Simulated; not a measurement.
Theory: DFT PBE, scalar-relativistic, plane waves, PAW. All cells share a 420 eV cutoff and Γ-centred k meshes spaced at most about 0.3 Å⁻¹ (about 0.25 or finer for metals, 2π included). No spin polarisation in the final relaxations.

All energies are static (0 K, no zero-point motion).

Compare these two cells of Ge2TeO, each relaxed at this level.

A. Space group P4/mmm (No. 123), tetragonal, a = 3.933 Å, c = 5.534 Å. Ge on its first site is surrounded by 2 O at 2.77 Å and 4 Te at 2.78 Å; around Ge on its second site lie 2 Te at 2.77 Å and 4 O at 2.78 Å; Te has 6 Ge at 2.77–2.78 Å; around O lie 6 Ge at 2.77–2.78 Å (long against covalent radii, as for large ions).

B. Space group P6/mmm (No. 191), hexagonal, a = 4.660 Å, c = 4.367 Å. Ge is surrounded by 3 Ge at 2.69 Å and 3 O at 2.69 Å; around Te lie 2 O at 2.18 Å; O has 2 Te at 2.18 Å and 6 Ge at 2.69 Å.

Question: Which form is favoured at zero pressure, and by what margin per atom?

Answer: A is lower, by 68 meV/atom. A has space group P4/mmm (No. 123), 21.4 Å³/atom and no gap on its mesh; B has space group P6/mmm (No. 191), 20.5 Å³/atom and no gap. Counting Ge or Te atoms around O (for each partner element, those within 1.25 times its shortest distance or 1.15 times the sum of covalent radii, where it is the nearest in units of that sum or under 1.3; the shortest distance is added where it exceeds 1.18 times the sum of covalent radii), A has O 6 from 2.8 Å and B has O 2. Even the lower one lies +0.17 eV/atom against the reference forms of the elements (uncorrected), so neither is stable at this level. Both come from invented guesses. A third cell relaxed alike, in R-3m, lies 0.56 eV/atom below the lower of the two.

No dispersion correction is applied, so the spacing and binding between layers, chains or molecules are poorly described (P6/mmm), and this can change margins and order among such cells. Spin–orbit coupling, which can matter for Te, is left out. Cells relaxed within their symmetry can be saddle points.

Timing: 3 of the runs behind this (PBE cell relaxation; inputs of 4 atoms) took 2.6 to 10 min of wall time each, on one thread of Intel Xeon at 2.5 GHz (Skylake/Cascade Lake). Launch command: `dft run input.yaml --threads 1 --pin off --max-ram 2560MiB --backend cpu --events-out ev --progress --plain --runs-dir out`. The hosts were shared, so the times are rough. The program was a development build.
